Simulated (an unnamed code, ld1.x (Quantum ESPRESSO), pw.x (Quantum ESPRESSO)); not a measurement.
Equation-of-state test of one PAW potential (copper (Cu))

copper, PAW, made with ld1.x (Quantum ESPRESSO) 7.5 (PBE, scalar-relativistic). Core [Ne], reference 3s2 3p6 3d10 4s0.5 4p0 (charge +0.5). Waves: 3s (bound): rcut 1.30, rcutus 1.55 bohr; 4s (bound): rcut 1.30, rcutus 1.55 bohr; 3p (bound): rcut 1.05, rcutus 1.15 bohr; 4p (bound, empty): rcut 1.05, rcutus 1.15 bohr; 3d (bound): rcut 1.10, rcutus 1.50 bohr; 3d channel at -0.1 Ry: rcut 1.10, rcutus 1.50 bohr. Local part: all-electron potential smoothed inside 1.50 bohr (lloc = -1). Core correction: Bessel-smoothed model core inside 0.60 bohr. Augmentation charge: BESSEL, radius 0.95 bohr.

Crystal test: bcc Cu in pw.x 7.5, no spin, 16³ k-points, Fermi–Dirac smearing 0.01 Ry, cutoffs 145/900 Ry. The reference is all-electron LAPW (unnamed code) with the same functional, mesh and smearing; V0 and B0 come from Birch–Murnaghan fits to the pressures at five volumes. Errors are pseudo minus all-electron; Δ is the rms difference of the E(V) curves that follow from these fits, minima aligned, over ±6 % about the mean V0. Mesh and smearing are coarse, so the numbers serve the comparison and aren't converged zero-temperature values; the lattice is a test structure that the element need not adopt.

All-electron: a0 = 2.885 Å (V0 = 12.01 Å³/atom), B0 = 138.4 GPa.

How far does the potential miss the all-electron equation of state?

mean pressure error (GPa): -3.54; a0 (Å): 2.863; a0 error (%): -0.78; B0 error (%): +10.8; Δ (meV/atom): 9.0. This is a poor potential for the solid. Atomic configuration tests: 3 of 7 tests not solved or not reliable.

```csv
V (Å³/atom),P all-electron (GPa),P pseudo (GPa)
11.418,7.97,4.37
11.719,3.63,0.23
12.019,-0.10,-3.53
12.319,-3.30,-6.87
12.620,-6.04,-9.73
```

At the middle volume, how do free energy and pressure move when the wave cutoff is lowered (ecutrho held at 900 Ry)?

```
cutoff (Ry)  shift of F (meV/atom)  shift of P (GPa)
         65                 +297.9            -10.88
         87                  +81.4             -3.34
        116                   +5.3             -0.22
```

The run at the middle volume (145 k-points, 16 iterations) took about 2.1 min on one core of a shared host (Neoverse-V2, 32 threads, 247 GiB, load 23).
